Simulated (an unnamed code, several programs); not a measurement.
AlGaP₂, ordered on the zincblende lattice (R3m) with 4 atoms a cell, relaxed with r2SCAN in the unnamed code (plane waves, PAW): it is trigonal, R3m (No. 160); a = 3.865 Å, c = 18.934 Å in the conventional setting, 20.41 Å³ an atom. Al is surrounded by 4 P at 2.37 Å; Ga is surrounded by 4 P at 2.37 Å; P is surrounded by 3 Al at 2.37 Å and 1 Ga at 2.37 Å; P is surrounded by 3 Ga at 2.37 Å and 1 Al at 2.37 Å. The cell was then scaled with its shape and fractional coordinates held, which makes it stiffer than a relaxed compression. Values at 0 K without nuclear motion; spin polarisation is off, and the phase may be a hypothetical one.

```csv
V (Å³/atom),E (meV/atom)
19.188,23.04
19.801,5.52
20.413,0.00
21.638,18.26
```

(1) Pass a cubic E = c₀ + c₁u + c₂u² + c₃u³, with u = V − 20.260 Å³, through these points.

(2) Where is the minimum, and what bulk modulus follows?

(3) Predict the energy and the pressure at the withheld volume, 21.026 Å³.

Results:

(1) c₀ = 0.35, c₁ = -4.443, c₂ = 14.312, c₃ = -1.2016 (meV and Å³).

(2) dE/du = 0 at u = +0.158, so V₀ = 20.42 Å³. B = V₀ d²E/dV² = 20.42 × (2c₂ + 6c₃u) = 20.42 × 27.483 = 561 meV/Å³, and 1 meV/Å³ is 0.16022 GPa: 90 GPa. A third-order Birch-Murnaghan fit to all five points gives 20.42 Å³ and 89 GPa.

(3) With u = +0.766: E ≈ 4.80 meV and P = −dE/dV ≈ -2.46 GPa. The run gives 4.75 meV and, from its stress, -2.45 GPa.

Cost: 5 of the runs behind this (r2SCAN single point; inputs of 4 atoms) took 5.6 to 6.5 s of wall time each (median 6.3 s), on 2 threads of Arm Neoverse V2. Launch command: `dft run input.yaml --threads 2 --pin off --max-ram 2764MiB --backend cpu --events-out ev --progress --plain --runs-dir out`. The hosts were shared, and the unnamed code was a development build.
